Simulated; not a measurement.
An input:

```yaml
crystal:
  lattice:
    - [2.635122228, 0.0, 0.0]
    - [0.0, 2.635122228, 0.0]
    - [0.0, 0.0, 2.635122228]
  atoms:
    - { symbol: Os, position: [0.0, 0.0, 0.0] }
hamiltonian:
  xc: rpbe
  pseudopotentials:
    kind: paw
    paw:
      Os: "pseudopotentials/Os.paw"
basis:
  ecutwfc: 420
  fft_grid_basis: typed
kpoints:
  mp_grid: { grid: [14, 14, 14], shift: [0, 0, 0] }
magnetization:
  spin_polarized: false
scf:
  occupations: { method: fermi_dirac, width: 0.1 }
  lower_state_search: "off"
output:
  stress: true
```

Terminal output

```
Engine: dft, x86_64-unknown-linux-gnu
Pseudopotentials: kind: paw
Pseudopotential: Os, paw, valence charge 16, recommended cutoff 420 eV (normal) 
Functional definition: RPBE
  parameter kappa = 0.804
  parameter beta = 0.06672455060314922
  exchange = rpbe_x(kappa = kappa, mu = beta*pi^2/3)
  correlation = pbe_c(beta = beta)
Crystal: 1 atoms, lattice volume = 18.298 Å³
Basis set: ecut = 420 eV, 365 PW (Γ)
Bands: 12, of which v1, the nominal top of the filled ones, is band 8 counted from 1 (7 counted from 0)
Symmetry: 48 space group operations
Space group: Pm-3m (ITA 221), of the structure as read, at distance tolerance 2.6e-5 Å
k-points: 120 of 2744
Non-local potential: Os, projectors of the file, l = 0: 3, l = 1: 2, l = 2: 2, l = 3: 1
PAW form: soft (Blöchl's): semilocal exchange-correlation on the pseudo side does not see the compensation charge
PAW frozen core: Os, regenerated for the run's functional, and the local potential with it (the file was generated under x = pbe(κ = 0.804, μ = 0.2195149727645171), c = pbe(β = 0.06672455060314922))
PAW one-centre angular grid: Os, 590 points (default); XC on 64 Gauss nodes
Initial density: superposition of atomic densities (neutral atoms: chi_scale 0, normalization atom), corrected by the library's trained network
Initial wavefunctions: pseudopotential atomic-orbital guess
Functional: x = rpbe, c = pbe(β = 0.06672455060314922)
SCF iter   1: F=—  HF=-11396.143835 eV  |F-HF|=—  |Δ(HF+E_count)|=         —  Δρ=4.36e-3  dr2=2.27e-3  ethr=1.77e-3  ⟨swp⟩=4.9  Hψ=7517  notcnv=0
SCF iter   2: F=—  HF=-11396.144489 eV  |F-HF|=—  |Δ(HF+E_count)|=   6.54e-4  Δρ=2.41e-3  dr2=5.85e-4  ethr=1.42e-5  ⟨swp⟩=1.9  Hψ=2692  notcnv=0
SCF iter   3: F=—  HF=-11396.145081 eV  |F-HF|=—  |Δ(HF+E_count)|=   5.92e-4  Δρ=3.33e-4  dr2=1.52e-5  ethr=3.66e-6  ⟨swp⟩=2.2  Hψ=1818  notcnv=0
SCF iter   4: F=—  HF=-11396.145086 eV  |F-HF|=—  |Δ(HF+E_count)|=   5.29e-6  Δρ=4.26e-5  dr2=1.26e-7  ethr=9.48e-8  ⟨swp⟩=2.1  Hψ=1967  notcnv=0
iter 5 did not close the SCF: its close was put off for the readings that it lacked (scf_convergence_deferred on its scf_iter line)
SCF iter   5: F=-11396.145087 eV  HF=-11396.145087 eV  |F-HF|=1.14e-9  |Δ(HF+E_count)|=   1.11e-7  Δρ=3.10e-6  dr2=8.46e-10  ethr=7.85e-10  ⟨swp⟩=2.1  Hψ=2045  notcnv=0
SCF iter   6: F=-11396.145087 eV  HF=-11396.145087 eV  |F-HF|=3.27e-11  |Δ(HF+E_count)|=   1.27e-9  Δρ=6.03e-7  dr2=3.00e-11  ethr=5.29e-12  ⟨swp⟩=1.4  Hψ=4374  notcnv=0
SCF 1 converged in 6 iterations: F = -11396.145087 eV  dr2 = 3.00e-11
SCF converged after 6 iterations
Free energy (F): -11396.145087 eV
Harris-Foulkes:  -11396.145087 eV  (|F-HF|=3.27e-11)
Internal energy: -11396.086039 eV  (E = F + TS)
E sigma→0 (E₀):  -11396.115563 eV
Entropy (-TS):   -0.059048 eV (-59.048 meV/atom)
Fermi energy:    18.816070 eV
--- Per-component energies (eV) ---
  E_band       = -169.005991
  E_kinetic    = 559.223220
  E_local      = -1121.396531  (includes V_loc(G=0)·N_el)
  E_nonlocal   = -2.583645
  E_hartree    = 442.385610
  E_xc         = -264.603715
  E_vxc        = -280.693588  (∫ρ·V_xc dr)
  E_paw        = -9024.519661  (= ΣΔE_a)
  E_vpaw       = -208.326603  (= ΣTr[D̂ρ^β])
  E_aug_tail   = -0.000048  (compensation charges beyond the density's cutoff)
  E_ewald      = -1984.567511
  E_core_change = -0.023758  (= ΣΔE_core)
  E_smearing   = -0.059048  (= −TS)
  E_closure    = -0.000000  (closes the sum)
  Σ components = -11396.145087   (vs F -11396.145087, Δ=0.00e0)
--- Stress (GPa, compression-positive) ---
      -16.236962       0.000000       0.000000
        0.000000     -16.236962       0.000000
        0.000000      -0.000000     -16.236962
  P = ⅓ Tr σ = -16.2370 GPa (-162.370 kbar)
```

Cost: the RPBE equation of state behind this took 0.62 s on 2 threads of Intel Xeon Platinum 8559C (Emerald Rapids). The host was shared, so the time is rough. The program was a development build.
